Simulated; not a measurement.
## TePt from its elements: all-electron against pseudopotential results

```xyz
4
Lattice="2.0067 1.1586 6.8727 -2.0067 1.1586 6.8727 0.0000 -2.3171 6.8727" Properties=species:S:1:pos:R:3 pbc="T T T"
Te    0.0000    0.0000   12.2885
Te    0.0000    0.0000    8.3294
Pt    0.0000    0.0000   17.9242
Pt    0.0000    0.0000    2.6938
```

The cell comes from a relaxation on PAW files under the same functional, begun from a database entry that needn't be the ground state.

Level of theory: DFT with PBE, scalar-relativistic, in the program; a Γ-centred 11×11×11 k mesh, Fermi–Dirac smearing of 0.05 eV, no spin polarisation. LAPW: all electrons, basis error target 0.5 meV/atom; PAW: frozen-core files, cutoff 420 eV.

The elements are taken as Pt fcc, Te trigonal Te, each relaxed on PAW files under the same functional and computed by the same method as the compound; zero-point and thermal terms are left out. PBE lacks dispersion, which leaves layered or molecular solids underbound, be they references or the compound itself.

Spin–orbit coupling is left out, which matters for the heavy atoms.

Problem. Give the formation energy by each method, with the residual pressure at this cell and the LAPW gap.

Solution. 

```json
{"method": "LAPW", "ΔE(formation) (eV/atom)": "-0.335", "P at this cell (GPa)": "0.00", "gap (eV)": "0.00"}
{"method": "PAW", "ΔE(formation) (eV/atom)": "-0.336", "P at this cell (GPa)": "-0.01", "gap (eV)": "–"}
```

Problem. Give the LAPW value for one formula unit in kJ/mol.

Solution. -0.335 eV/atom × 2 atoms × 96.485 kJ/(mol·eV) = -64.6 kJ/mol, at zero temperature and without zero-point motion.

Cost: of two timed runs behind this (inputs of 4 atoms), the shorter took 15 s of wall time and the longer 3.5 min, on one thread of Intel Xeon 6975P-C (Granite Rapids). Launch command: `dft run input.yaml --threads 1 --pin off --max-ram 3072MiB --backend cpu --events-out ev --progress --plain --runs-dir out`. The hosts were shared with other jobs. The program was a development build.
